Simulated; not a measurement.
Computed with DFT PBE, scalar-relativistic, plane waves, PAW. All cells share a 420 eV cutoff and Γ-centred k meshes spaced at most about 0.3 Å⁻¹ (about 0.25 or finer for metals, 2π included). Collinear spin in cells that started with moments and kept them past the coarse steps, no spin elsewhere.

Each of these unrelaxed guesses is relaxed in cell and atoms within its symmetry. A guess keeps its type if space group and coordination stay and the shape of the cell changes little (axis ratios within about 15 %, angles within 6°); the volume may change.

1. TeAs2

```
CELL_PARAMETERS angstrom
3.00422 -4.76186 0.00000
3.00422 4.76186 0.00000
0.00000 0.00000 5.75913
ATOMIC_POSITIONS crystal
Te 0.50000 0.50000 0.00000
Te 0.50000 0.50000 0.50000
As 0.29904 0.13528 0.25000
As 0.70096 0.86472 0.75000
As 0.86472 0.70096 0.25000
As 0.13528 0.29904 0.75000
```

2. C5N

```
CELL_PARAMETERS angstrom
4.08757 -2.36480 0.00000
4.08757 2.36480 0.00000
-2.68395 0.00000 4.41840
ATOMIC_POSITIONS crystal
C 0.99946 0.33982 0.49906
C 0.33962 0.66038 0.50000
C 0.66018 0.00054 0.50094
C 0.83374 0.83291 0.00064
C 0.16709 0.16626 0.99936
N 0.49992 0.50008 0.00000
```

3. MnNbN2 (collinear spin from parallel moments)

```
CELL_PARAMETERS angstrom
3.12281 0.00000 0.00000
0.00000 3.12281 0.00000
0.00000 0.00000 4.16538
ATOMIC_POSITIONS crystal
Mn 0.00000 0.00000 0.00000
Nb 0.50000 0.50000 0.50000
N 0.00000 0.00000 0.50000
N 0.50000 0.50000 0.00000
```

Task: Which keep their type?

Result: Guess 3 keeps its type.

| guess | kept | start group | end group | V start (Å³/atom) | V end | b/a and c/a, end over start | nearest neighbours start | nearest neighbours end |
| --- | --- | --- | --- | --- | --- | --- | --- | --- |
| 1 | no | Cmcm | Cmcm | 27.5 | 27.9 | 0.89, 1.48 | As 3, Te 4 | As 1, Te 8 |
| 2 | no | C2 | C2 | 14.2 | 10.7 | 0.87, 0.95 | C 12, N 12 | C 1/2/3, N 2 |
| 3 | yes | P4/mmm | P4/mmm | 10.2 | 10.1 | 1.00, 1.04 | Mn 6, N 6, Nb 6 | Mn 6, N 6, Nb 6 |

Neighbours count within 15 % of an atom's shortest distance; end groups are read at 0.02 Å (0.05 Å in metals).

Spin–orbit coupling, which can matter for Te, is left out. In C5N C2 an odd number of electrons in the primitive cell allows no gap without spin; a larger cell or a magnetic state could open one. The magnetic state reached may not be the lowest. Cells relaxed within their symmetry can be saddle points.

In counts of neighbours, a slash parts the counts of unlike sites.

Time and hardware: 3 of the runs behind this (PBE cell relaxation; inputs of 4 to 6 atoms) took 3.1 to 5.4 min of wall time each, on one thread of various AMD EPYC and Intel Xeon processors. Launch command: `dft run input.yaml --threads 1 --pin off --max-ram 2560MiB --backend cpu --events-out ev --progress --plain --runs-dir out`. The hosts were shared, and the program was a development build.
